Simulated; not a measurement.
**What a trial cell of Na₃Sc relaxes into**

Method: DFT PBE, scalar-relativistic, plane waves, PAW. Cutoff 420 eV, Γ-centred k mesh, Gaussian smearing, no spin polarisation in the final step.

Na₃Sc was placed on the A15 structure type (Pm-3n, No. 223), with Sc in place of Si, Na in place of Cr, at a guessed volume.

```xyz
8
Lattice="5.5269 0.0000 0.0000 0.0000 5.5269 0.0000 0.0000 0.0000 5.5269" Properties=species:S:1:pos:R:3 pbc="T T T"
Na    0.0000    2.7634    1.3817
Na    0.0000    2.7634    4.1452
Na    1.3817    0.0000    2.7634
Na    4.1452    0.0000    2.7634
Na    2.7634    4.1452    0.0000
Na    2.7634    1.3817    0.0000
Sc    0.0000    0.0000    0.0000
Sc    2.7634    2.7634    2.7634
```

Steps on the 4×4×4 mesh (8 atoms). 7 of 7 steps are shown, and the free energy counts from the last. Trial steps that were taken back and renewals of the plane-wave basis can be among the rows.

```tsv
step	ΔF (meV/atom)	V (Å³/atom)	P (GPa)
1	325.3	21.10	12.78
2	134.6	24.34	6.64
3	36.7	27.90	2.53
4	13.5	30.64	0.28
5	4.4	30.64	0.89
6	0.0	31.86	0.29
7	0.0	31.86	0.29
```

A final relaxation ran on a 6×6×6 mesh. The relaxed crystal, Pm-3n (No. 223):

```cif
data_structure
_symmetry_space_group_name_H-M 'Pm-3n'
_symmetry_Int_Tables_number 223
_cell_length_a 6.3817
_cell_length_b 6.3817
_cell_length_c 6.3817
_cell_angle_alpha 90.000
_cell_angle_beta 90.000
_cell_angle_gamma 90.000
_cell_volume 259.90
loop_
_atom_site_label
_atom_site_type_symbol
_atom_site_symmetry_multiplicity
_atom_site_Wyckoff_symbol
_atom_site_fract_x
_atom_site_fract_y
_atom_site_fract_z
_atom_site_occupancy
Na1 Na 6 c 0.00000 0.50000 0.25000 1
Sc1 Sc 2 a 0.00000 0.00000 0.00000 1
```

For Na₃Sc, the volume per atom is 32.49 Å³. The density is 1.46 g/cm³, the energy over the elements is 0.47 eV/atom and the gap on the 6×6×6 mesh is 0 eV (a metal).

Energies over the elements count from the elements' standard structures at the same level, with no empirical corrections.

The final run used a 6×6×6 mesh on its 8-atom cell and 0.10 eV smearing. For metals, differences of a few meV/atom aren't resolved.

Symmetry constrained the relaxation, so the result can be a saddle point.

Cost: 3 runs of about 0.8 core-minutes in all, on Intel Xeon 6975P-C (Granite Rapids) (shared hosts).